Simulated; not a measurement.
Theory: DFT PBE, scalar-relativistic, plane waves, PAW. Settings: cutoff 420 eV, Γ-centred meshes spaced at most about 0.3 Å⁻¹, and about 0.25 Å⁻¹ or finer for metals (2π included), Gaussian smearing. Spin is collinear in cells that carry moments; the others ran without spin or lost their moments.

Temperature and zero-point effects are left out.

Two forms of Sc₇W were relaxed alike.

A. (no moments)

```
CELL_PARAMETERS angstrom
6.44813 0.00000 0.00000
-3.22406 5.58424 0.00000
0.00000 0.00000 4.99049
ATOMIC_POSITIONS crystal
Sc 0.00344 0.50172 0.50000
Sc 0.49828 0.50172 0.50000
Sc 0.49828 0.99656 0.50000
Sc 0.15928 0.31856 0.00000
Sc 0.15928 0.84072 0.00000
Sc 0.68144 0.84072 0.00000
Sc 0.66667 0.33333 0.00000
W 0.00000 0.00000 0.50000
```

B. (parallel moments up to 0.3 μB)

```
CELL_PARAMETERS angstrom
3.19701 0.00000 0.00000
-1.59850 2.76869 0.00000
0.00000 0.00000 20.69990
ATOMIC_POSITIONS crystal
Sc 0.33333 0.66667 0.11004
Sc 0.33333 0.66667 0.88996
Sc 0.00000 0.00000 0.24304
Sc 0.33333 0.66667 0.37104
Sc 0.00000 0.00000 0.50000
Sc 0.00000 0.00000 0.75696
Sc 0.33333 0.66667 0.62896
W 0.00000 0.00000 0.00000
```

Task: Which placement of the atoms is lower in energy, and by how much?

Result: A is lower, by 38 meV/atom. The two share one framework of sites and differ in which element sits where. A has space group P-6m2 (No. 187), 22.5 Å³/atom and no gap on its mesh; B has space group P-6m2 (No. 187), 22.9 Å³/atom and no gap. Counting all near atoms (those within 1.25 times the shortest distance at each site), A and B both have Sc 12, W 12. Their magnetic states differ too. Even the lower one lies +0.13 eV/atom against the reference forms of the elements (uncorrected), so neither is stable at this level. In A, Sc on a site of symmetry mm2 is surrounded by 10 Sc at 3.12–3.26 Å and 2 W at 3.22 Å; Sc on a second site of symmetry mm2 has 2 W at 3.06 Å and 10 Sc at 3.08–3.37 Å; W has 12 Sc at 3.06–3.22 Å; 1 more site not described. In B, Sc on a site of symmetry 3m has 3 W at 2.93 Å and 9 Sc at 3.20–3.31 Å; around Sc on a second site of symmetry 3m lie 12 Sc at 3.20–3.31 Å; around W lie 6 Sc at 2.93 Å and 6 W at 3.20 Å; 2 more sites not described. Both come from invented guesses. The lowest form computed isn't among them: it has space group P-3m1 (No. 164), 23.4 Å³/atom and lies 19 meV/atom below the best shown.

Spin–orbit coupling, which can matter for W, is left out. Another magnetic order may lie lower. Cells relaxed within their symmetry can be saddle points.
